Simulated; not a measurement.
Level of theory: DFT PBE, scalar-relativistic, plane waves, PAW. All cells share a 420 eV cutoff and Γ-centred k meshes spaced about 0.3 Å⁻¹ or finer (0.25 for metals, 2π included). No spin polarisation.

Temperature and zero-point effects are left out.

Compare these two cells of Zr₃W, each relaxed at this level.

A.

```cif
data_structure
_symmetry_space_group_name_H-M 'Pmm2'
_symmetry_Int_Tables_number 25
_cell_length_a 3.5181
_cell_length_b 4.7845
_cell_length_c 4.9371
_cell_angle_alpha 90.000
_cell_angle_beta 90.000
_cell_angle_gamma 90.000
_cell_volume 83.10
loop_
_atom_site_label
_atom_site_type_symbol
_atom_site_symmetry_multiplicity
_atom_site_Wyckoff_symbol
_atom_site_fract_x
_atom_site_fract_y
_atom_site_fract_z
_atom_site_occupancy
Zr1 Zr 1 c 0.50000 0.00000 0.44217 1
Zr2 Zr 1 b 0.00000 0.50000 0.37347 1
Zr3 Zr 1 d 0.50000 0.50000 0.89833 1
W1 W 1 a 0.00000 0.00000 0.96602 1
```

B.

```cif
data_structure
_symmetry_space_group_name_H-M 'Cmmm'
_symmetry_Int_Tables_number 65
_cell_length_a 3.3416
_cell_length_b 4.9973
_cell_length_c 10.0078
_cell_angle_alpha 90.000
_cell_angle_beta 90.000
_cell_angle_gamma 90.000
_cell_volume 167.12
loop_
_atom_site_label
_atom_site_type_symbol
_atom_site_symmetry_multiplicity
_atom_site_Wyckoff_symbol
_atom_site_fract_x
_atom_site_fract_y
_atom_site_fract_z
_atom_site_occupancy
Zr1 Zr 4 l 0.50000 0.00000 0.77672 1
Zr2 Zr 2 d 0.00000 0.00000 0.50000 1
W1 W 2 a 0.00000 0.00000 0.00000 1
```

Question: Which form is favoured at zero pressure, and by what margin per atom?

Answer: B is lower, by 36 meV/atom. A has space group Pmm2 (No. 25), 20.8 Å³/atom and no gap on its mesh; B has space group Cmmm (No. 65), 20.9 Å³/atom and no gap. Counting all near atoms (those within 1.25 times the shortest distance at each site; a plus sign parts nearer from farther groups; a slash parts the counts of unlike sites), A has Zr 10+2/14, W 10+2 and B has Zr 12/10+4, W 8+6. Even the lower one lies +0.15 eV/atom against the reference forms of the elements (uncorrected), so neither is stable at this level. In A, around Zr on its first site lie 2 W at 2.94 Å, 4 Zr at 2.99 Å, 2 W at 3.13 Å, 2 Zr at 3.29 Å and 4 Zr at 3.52–3.60 Å; Zr on its second site is surrounded by 8 Zr at 2.93–3.13 Å, 2 W at 3.13 Å, 2 Zr at 3.52 Å and 2 W at 3.78 Å; W is surrounded by 10 Zr at 2.94–3.13 Å, 2 W at 3.52 Å and 2 Zr at 3.78 Å; 1 more site not described. In B, Zr on a site of symmetry mm2 has 2 W at 2.79 Å, 4 Zr at 3.01 Å, 4 Zr at 3.23–3.34 Å, 2 W at 3.35 Å and 2 Zr at 3.73 Å; Zr on a site of symmetry mmm has 4 Zr at 3.01 Å, 6 Zr at 3.23–3.34 Å and 4 Zr at 3.73 Å; W is surrounded by 4 Zr at 2.79 Å, 4 W at 3.01 Å, 2 W at 3.34 Å and 4 Zr at 3.35 Å. Both come from trial cells of a structure search.

Spin–orbit coupling, which can matter for W, is left out. Trial moments fell under 0.15 μB along the way in Pmm2 and Cmmm; another start might hold them. Cells relaxed within their symmetry can be saddle points.

Wall times with 4 atoms in the input, where recorded: PBE single point (2 runs), 34 to 69 s each; PBE cell relaxation (2 runs), 5.6 to 7.5 min each. They ran on one thread of Intel Xeon at 2.5 GHz (Skylake/Cascade Lake). Launch command: `dft run input.yaml --threads 1 --pin off --max-ram 2560MiB --backend cpu --events-out ev --progress --plain --runs-dir out`. Each time covers all that its run computed. The hosts were shared, so the times are rough. The program was a development build.
